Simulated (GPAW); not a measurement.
# CrF2 (P-3m1) in GPAW: a series of runs

The runs below take CrF2 through band structure, with LDA, PBE.

Everything below comes from runs of GPAW 26.7.0. Logs are shortened: lines on timing, memory, paths and dates and some standing lists are left out, and cuts for length are marked. The log counts tension as positive stress, the text compression.

## (1) Starting point

It takes space group P-3m1 (No. 164, trigonal). The conventional cell has a = 3.036 Å, b = 3.036 Å, c = 4.898 Å, α = 90.00°, β = 90.00°, γ = 120.00°. Cr (site symmetry -3m) is surrounded by 6 F at 2.14 Å. F (site symmetry 3m) is surrounded by 3 Cr at 2.14 Å.

Measurements of this composition are mostly on another form, of space group No. 14.

## (2) Band structure, LDA, collinear spin, ferromagnetic start

run.py reads:

```python
from ase.dft.bandgap import bandgap
from ase.io import read, write
from ase.units import GPa
from gpaw import GPAW, PW

atoms = read('CrF2.xyz')
atoms.set_initial_magnetic_moments([3.0, 0.0, 0.0])

calc = GPAW(mode=PW(800),
            xc='LDA',
            kpts={'size': (7, 7, 5), 'gamma': True},
            occupations={'name': 'fermi-dirac', 'width': 0.05},
            nbands=21,
            convergence={'density': 1e-05, 'energy': 1e-05},
            maxiter=150,
            txt='gpaw.txt')
atoms.calc = calc
energy = atoms.get_potential_energy()
forces = atoms.get_forces()
stress = atoms.get_stress()
calc.write('gs.gpw')
write('result.traj', atoms)
print(f'Energy: {energy:.6f} eV')
print('Forces (eV/A):')
print(forces.round(4))
print('Stress (GPa):', (stress / GPa).round(3))
print('Moments:', calc.get_magnetic_moments().round(3))
print('Fermi level:', round(calc.get_fermi_level(), 4), 'eV')
print(f'Gap: {bandgap(calc)[0]:.4f} eV, direct: {bandgap(calc, direct=True)[0]:.4f} eV')

path = atoms.cell.bandpath('GMKGALHA,LM,KH', npoints=80, eps=1e-4)
bs_calc = calc.fixed_density(kpts=path, symmetry='off', nbands=32,
                             convergence={'bands': 'CBM+6.0', 'eigenstates': 1e-6}, txt='bands.txt')
bs = bs_calc.band_structure()
bs.write('bs.json')
print(f'Gap on the path: {bandgap(bs_calc)[0]:.4f} eV')
```

CrF2.xyz reads:

```xyz
3
Lattice="3.0364826424 0.0000000000 0.0000000000 -1.5182413212 2.6296711065 0.0000000000 0.0000000000 0.0000000000 4.8984767100" Properties=species:S:1:pos:R:3 pbc="T T T"
Cr     0.0000000000      0.0000000000      0.0000000000
F     -0.0000000002      1.7531140711      1.2344161309
F      1.5182413214      0.8765570354      3.6640605791
```

Potentials or basis: the program's PAW data sets (release 1.2.1) made for this functional, pw.

Launch:

```sh
$ OMP_NUM_THREADS=1 python run.py
```

gpaw.txt:

```text
__  _  _
 | _ |_)|_||  |
 |__||  | ||/\| - 26.7.0

Input parameters:
  mode=PW(ecut=800.0),
  convergence={'density': 1e-05, 'energy': 1e-05},
  kpts=MonkhorstPack(size=(7, 7, 5), gamma=True),
  maxiter=150,
  nbands=21,
  occupations=Occupations(name='fermi-dirac', width=0.05),
  xc=XC(name='LDA')

Diagonalizing LCAO Hamiltonian
Converting LCAO to pw mode

            F

         F

       Cr

Atoms  # Å, Bohr magnetons
|   | symbol |         x |        y |        z |    initial magnetic moments |
|---|--------|-----------|----------|----------|-----------------------------|
| 0 |     Cr |  0.000000 | 0.000000 | 0.000000 | ( 0.0000,  0.0000,  3.0000) |
| 1 |      F | -0.000000 | 1.753114 | 1.234416 | ( 0.0000,  0.0000,  0.0000) |
| 2 |      F |  1.518241 | 0.876557 | 3.664061 | ( 0.0000,  0.0000,  0.0000) |

Unit cell  # Å
| periodic |         x |        y |        z |  lengths |     angles |
|----------|-----------|----------|----------|----------|------------|
|      yes |  3.036483 | 0.000000 | 0.000000 | 3.036483 |  90.000000 |
|      yes | -1.518241 | 2.629671 | 0.000000 | 3.036483 |  90.000000 |
|      yes |  0.000000 | 0.000000 | 4.898477 | 4.898477 | 120.000000 |

Number of symmetries: 12
Symmetry operations  # r_c * U_cc + t_c -> r_c
|    | kind |            matrix            |
|----|------|------------------------------|
|  0 |  σ   |  1, 1, 0,  0,-1, 0,  0, 0, 1 |
|  1 |  S6  |  1, 1, 0, -1, 0, 0,  0, 0,-1 |
|  2 |  E   |  1, 0, 0,  0, 1, 0,  0, 0, 1 |
|  3 |  C2  |  1, 0, 0, -1,-1, 0,  0, 0,-1 |
|  4 |  C2  |  0, 1, 0,  1, 0, 0,  0, 0,-1 |
|  5 |  C3  |  0, 1, 0, -1,-1, 0,  0, 0, 1 |
|  6 |  S6  |  0,-1, 0,  1, 1, 0,  0, 0,-1 |
|  7 |  σ   |  0,-1, 0, -1, 0, 0,  0, 0, 1 |
|  8 |  σ   | -1, 0, 0,  1, 1, 0,  0, 0, 1 |
|  9 |  i   | -1, 0, 0,  0,-1, 0,  0, 0,-1 |
| 10 |  C3  | -1,-1, 0,  1, 0, 0,  0, 0, 1 |
| 11 |  C2  | -1,-1, 0,  0, 1, 0,  0, 0,-1 |

BZ-sampling:
  Number of BZ points: 245
  Number of IBZ points: 32

  Monkhorst-Pack size: [7, 7, 5]
  Monkhorst-Pack shift: [0, 0, 0]

K-points  # in reciprocal-cell coordinates
|     |                                coordinates |     weight |
|-----|--------------------------------------------|------------|
|   0 | (  0.00000000,   0.00000000,   0.00000000) | 0.00408163 |
|   1 | (  0.00000000,   0.00000000,   0.20000000) | 0.00816327 |
|   2 | (  0.00000000,   0.00000000,   0.40000000) | 0.00816327 |
|   3 | (  0.14285714,   0.00000000,  -0.40000000) | 0.02448980 |
|   4 | (  0.14285714,   0.00000000,  -0.20000000) | 0.02448980 |
|   5 | (  0.14285714,   0.00000000,   0.00000000) | 0.02448980 |
|   6 | (  0.14285714,   0.00000000,   0.20000000) | 0.02448980 |
|   7 | (  0.14285714,   0.00000000,   0.40000000) | 0.02448980 |
|   8 | (  0.28571429,  -0.14285714,   0.00000000) | 0.02448980 |
|   9 | (  0.28571429,  -0.14285714,   0.20000000) | 0.04897959 |
| ... |                                            |            |
|  31 | (  0.42857143,   0.42857143,   0.40000000) | 0.04897959 |

Plane wave coefficients: 2023
Cutoff: 800.0 eV

Spin-components: 2 (collinear spins)
Bands:           21
Projectors:      16
Spin-degeneracy: 1
Datatype:        complex128

Parallelization:
  kpt:    1
  domain: 1
  band:   1

Density:
  Valence electrons: 20.0
  Components: 2
  Grid points: [20 20 32]
  Charge: 0.0  # |e|

Potential:
  Grid points: [20 20 32]

species:
  Cr:
    name:    Chromium
    Z:       24.0
    valence: 6
    core:    18
    charge:  0.0  # [|e|]
    compensation charges:
      type: gauss
      rc: 0.35  # [Å]
      lmax: 2
    cutoffs:
      filter: 2.14  # [Å]
      core: 3.04  # [Å]
    projectors
    | kind |    occ | energy [eV] | rcut [Å] |
    |------|--------|-------------|----------|
    |   4s |  1.000 |      -4.191 |    1.164 |
    |   4p |  0.000 |      -1.079 |    1.217 |
    |   3d |  5.000 |      -3.128 |    1.111 |
    |    s |        |      23.021 |    1.164 |
    |    p |        |      26.132 |    1.217 |
    |    d |        |      24.083 |    1.111 |

    Using partial waves for Cr as LCAO basis

  F:
    name:    Fluorine
    Z:       9.0
    valence: 7
    core:    2
    charge:  0.0  # [|e|]
    compensation charges:
      type: gauss
      rc: 0.20  # [Å]
      lmax: 2
    cutoffs:
      filter: 1.14  # [Å]
      core: 0.74  # [Å]
    projectors
    | kind |    occ | energy [eV] | rcut [Å] |
    |------|--------|-------------|----------|
    |   2s |  2.000 |     -29.647 |    0.635 |
    |   2p |  5.000 |     -11.293 |    0.635 |
    |    s |        |      -2.435 |    0.635 |
    |    p |        |      15.918 |    0.635 |
    |    d |        |       0.000 |    0.635 |

    Using partial waves for F as LCAO basis

Reference energy: -33924.600946  # eV

eigensolver:
  PPCG
  Converge bands: occupied
  niter=2

density mixing:
  MSR1-Mixer
  Pratt-step length: 0.05
  Maximum mixing coefficient: 0.75
  Old densities: 10
  SVD Regularization: 0.005
  Good broyden scale: 1.0
  Trust region scale: 1.0
  Backstep threshold: 4.0
  History deletion threshold: 6.0
  Fourier metric: weight=20.0, sigma=0.015

occupation numbers:
  Fermi-Dirac:
    width: 0.0500  # eV

poisson solver:
  ecut: 6400.0  # eV

xc functional:
  name: None

convergence criteria:
- Maximum integral of absolute [dens]ity change: 1e-05 electrons / valence electron
- Maximum [total energy] change in last 3 cyles: 1e-05 eV / valence electron
- Maximum integral of absolute [eigenst]ate change: 4e-08 eV^2 / valence electron
maximum number of iterations: 150

SCF iterations
|iter     | |      energy | eigst |  dens |  magmom |
|---------|-|-------------|-------|-------|---------|
|iter:   1| |  -20.317799 | +0.16 |       |  +2.9849|
|iter:   2| |  -20.251170 | -1.76 | -0.78 |  +3.0204|
|iter:   3| |  -20.337349 | -0.98 | -0.81 |  +3.7100|
|iter:   4| |  -20.356865 | -0.94 | -1.30 |  +3.9120|
|iter:   5| |  -20.262455 | -1.55 | -1.46 |  +3.9630|
|iter:   6| |  -20.262950 | -3.54 | -2.15 |  +4.0048|
|iter:   7| |  -20.262947 | -5.23 | -2.89 |  +4.0028|
|iter:   8| |  -20.262947c| -6.19 | -3.32 |  +4.0002|
|iter:   9| |  -20.262947c| -7.54c| -4.02 |  +4.0001|
|iter:  10| |  -20.262947c| -8.12c| -4.69 |  +4.0000|
|iter:  11| |  -20.262947c| -8.71c| -5.34c|  +4.0000|

Converged in 11 steps
Energy contributions relative to reference atoms: (reference = -33924.600946)

Energy contributions:
  Kinetic:          11.301030
  Coulomb:         -14.474185
  Zero:              0.241746
  External:          0.000000
  Xc:              -17.310543
  Entropy:          -0.041991
  Spinorbit:         0.000000
  ----------------------------
  Free energy:     -20.283942
  Extrapolated:    -20.262947

dipole moment: (-3.632381, -6.291468, -11.719568)  # |e|*Ang

Total magnetic moment: (0.000000, 0.000000, 3.999997)

Local magnetic moments
|        x |        y |        z |
|----------|----------|----------|
| 0.000000 | 0.000000 | 3.463584 |  # Cr   0
| 0.000000 | 0.000000 | 0.049602 |  # F    1
| 0.000000 | 0.000000 | 0.049602 |  # F    2

Fermi level: 4.160
Eigenvalues  # (at kpt = [0.000, 0.000, 0.000])
| band index |      eig [eV] | occ [0-1] |      eig [eV] | occ [0-1] |
|------------|---------------|-----------|---------------|-----------|
|          0 |       -20.723 |     1.000 |       -20.553 |     1.000 |
|        ... |               |           |               |           |
|          3 |        -2.517 |     1.000 |        -2.049 |     1.000 |
|          4 |        -2.517 |     1.000 |        -2.049 |     1.000 |
|          5 |        -1.367 |     1.000 |        -1.221 |     1.000 |
|          6 |        -1.367 |     1.000 |        -1.221 |     1.000 |
|          7 |        -1.250 |     1.000 |        -1.075 |     1.000 |
|          8 |         2.510 |     1.000 |         5.268 |     0.000 |
|          9 |         2.511 |     1.000 |         5.729 |     0.000 |
|         10 |         2.637 |     1.000 |         5.729 |     0.000 |
|         11 |         4.067 |     0.864 |         5.995 |     0.000 |
|         12 |         4.068 |     0.863 |         6.710 |     0.000 |
|         13 |         4.844 |     0.000 |         6.710 |     0.000 |
|         14 |        10.105 |     0.000 |        10.966 |     0.000 |
|         15 |        11.610 |     0.000 |        12.628 |     0.000 |
|         16 |        12.068 |     0.000 |        14.202 |     0.000 |
|         17 |        12.068 |     0.000 |        14.873 |     0.000 |
|        ... |               |           |               |           |
|         20 |        20.469 |     0.000 |        21.459 |     0.000 |

No gap
No difference between direct/indirect transitions

Forces  # eV/Ang
|        x |        y |        z |
|----------|----------|----------|
|  0.00000 |  0.00000 |  0.00000 |  # Cr   0
| -0.00000 |  0.00000 | -1.56809 |  # F    1
|  0.00000 | -0.00000 |  1.56809 |  # F    2

Stress tensor  # eV/Ang^3
|        x |        y |        z |
|----------|----------|----------|
| 0.033299 | 0.000000 | 0.000000 |
| 0.000000 | 0.033299 | 0.000000 |
| 0.000000 | 0.000000 | 0.117123 |

# Writing to gs.gpw (mode='')
```

It took 53 s on 1 thread of Intel Xeon 6975P-C (Granite Rapids), shared host; peak memory 0.44 GiB.

Results:

```yaml
Free_energy: -20.2839 eV
Pressure: -9.8 GPa
Largest_force: 1.568 eV/Å
Band_gap_along_the_path: none (metal or under the smearing width)
Net_moment: 4.00 μB per cell
Site_moments: Cr +3.46; F +0.05 μB
```

Forces on the atoms (eV/Å):
```
Cr   0.000  0.000  0.000
F    0.000  0.000 -1.568
F    0.000  0.000  1.568
```

Levels at the corners of the path, in eV from the Fermi level:
Spin up:
```tsv
point	band 10	band 11	band 12	band 13	band 14	band 15
Γ	-1.65	-1.52	-0.09	-0.09	0.68	5.95
M	-0.83	-0.82	0.00	0.20	5.26	6.97
K	-1.28	-1.22	0.02	0.02	7.25	7.38
Γ	-1.65	-1.52	-0.09	-0.09	0.68	5.95
A	-1.66	-1.47	-0.05	-0.05	2.01	4.20
L	-0.83	-0.82	-0.03	0.16	5.43	6.98
H	-1.31	-1.19	0.13	0.13	7.27	7.44
A	-1.66	-1.47	-0.05	-0.05	2.01	4.20
L	-0.83	-0.82	-0.03	0.16	5.43	6.98
M	-0.83	-0.82	0.00	0.20	5.26	6.97
K	-1.28	-1.22	0.02	0.02	7.25	7.38
H	-1.31	-1.19	0.13	0.13	7.27	7.44
```
Spin down:
```csv
point,band 6,band 7,band 8,band 9,band 10,band 11
Γ,-5.38,-5.38,-5.24,1.11,1.57,1.57
M,-6.22,-6.13,-5.98,0.51,2.47,2.65
K,-6.23,-6.23,-6.14,1.70,1.70,2.06
Γ,-5.38,-5.38,-5.24,1.11,1.57,1.57
A,-6.15,-5.46,-5.46,1.39,1.56,1.56
L,-6.18,-5.82,-5.73,0.57,2.52,2.60
H,-6.45,-6.00,-6.00,1.71,1.71,2.15
A,-6.15,-5.46,-5.46,1.39,1.56,1.56
L,-6.18,-5.82,-5.73,0.57,2.52,2.60
M,-6.22,-6.13,-5.98,0.51,2.47,2.65
K,-6.23,-6.23,-6.14,1.70,1.70,2.06
H,-6.45,-6.00,-6.00,1.71,1.71,2.15
```

Caveat: a cell with one magnetic atom can't hold antiferromagnetic order, which such compounds often take; semilocal functionals often make such compounds metallic where correlation or magnetic order opens a gap, which also shifts bond lengths; forces of over 1 eV/Å show positions far from the minimum, so gaps and moduli don't describe the material at rest.

## (3) Band structure, PBE, collinear spin, ferromagnetic start

run.py, as its differences from that of step 2:

```diff
@@ -9,3 +9,3 @@
 calc = GPAW(mode=PW(800),
-            xc='LDA',
+            xc='PBE',
             kpts={'size': (7, 7, 5), 'gamma': True},
```

CrF2.xyz is that of step 2.

Potentials or basis: GPAW PAW data sets (gpaw-data 1.2.1), pw.

Launch:

```sh
$ OMP_NUM_THREADS=1 python run.py
```

Run time: 59 s. Hardware: 1 thread of Intel Xeon 6975P-C (Granite Rapids), shared host; peak memory 0.44 GiB.

It converged, with:

| Property | Result |
| --- | --- |
| Free energy | -18.7541 eV |
| Pressure | -0.2 GPa |
| Largest force | 1.037 eV/Å |
| Band gap along the path | none (metal or under the smearing width) |
| Net moment | 4.00 μB per cell |
| Site moments | Cr +3.49; F +0.05 μB |

Forces on the atoms (eV/Å):
```
Cr   0.000  0.000  0.000
F    0.000  0.000 -1.037
F    0.000  0.000  1.037
```

Stress tensor (GPa, compression positive):
```
  4.83   0.00   0.00
  0.00   4.83   0.00
  0.00   0.00 -10.11
```

Levels at the corners of the path, in eV from the Fermi level:
Spin up:
```csv
point,band 8,band 9,band 10,band 11,band 12,band 13,band 14,band 15
Γ,-5.43,-1.84,-1.84,-1.71,-0.09,-0.09,0.81,6.19
M,-6.16,-2.41,-1.06,-1.04,-0.01,0.20,5.37,7.41
K,-6.32,-1.47,-1.47,-1.43,0.02,0.02,7.66,7.66
Γ,-5.43,-1.84,-1.84,-1.71,-0.09,-0.09,0.81,6.19
A,-5.61,-1.85,-1.85,-1.65,-0.05,-0.05,2.07,4.49
L,-5.95,-2.40,-1.06,-1.04,-0.04,0.16,5.53,7.47
H,-6.38,-1.50,-1.50,-1.40,0.12,0.12,7.78,7.78
A,-5.61,-1.85,-1.85,-1.65,-0.05,-0.05,2.07,4.49
L,-5.95,-2.40,-1.06,-1.04,-0.04,0.16,5.53,7.47
M,-6.16,-2.41,-1.06,-1.04,-0.01,0.20,5.37,7.41
K,-6.32,-1.47,-1.47,-1.43,0.02,0.02,7.66,7.66
H,-6.38,-1.50,-1.50,-1.40,0.12,0.12,7.78,7.78
```
Spin down:
```tsv
point	band 6	band 7	band 8	band 9	band 10	band 11
Γ	-5.45	-5.45	-5.30	1.39	1.85	1.85
M	-6.24	-6.17	-6.03	0.82	2.71	2.78
K	-6.26	-6.26	-6.18	1.97	1.97	2.35
Γ	-5.45	-5.45	-5.30	1.39	1.85	1.85
A	-6.18	-5.52	-5.52	1.66	1.84	1.84
L	-6.20	-5.88	-5.79	0.87	2.69	2.79
H	-6.48	-6.04	-6.04	1.98	1.98	2.44
A	-6.18	-5.52	-5.52	1.66	1.84	1.84
L	-6.20	-5.88	-5.79	0.87	2.69	2.79
M	-6.24	-6.17	-6.03	0.82	2.71	2.78
K	-6.26	-6.26	-6.18	1.97	1.97	2.35
H	-6.48	-6.04	-6.04	1.98	1.98	2.44
```

Caveat: a cell with one magnetic atom can't hold antiferromagnetic order, which such compounds often take; semilocal functionals often make such compounds metallic where correlation or magnetic order opens a gap, which also shifts bond lengths; forces of over 1 eV/Å show positions far from the minimum, so gaps and moduli don't describe the material at rest.
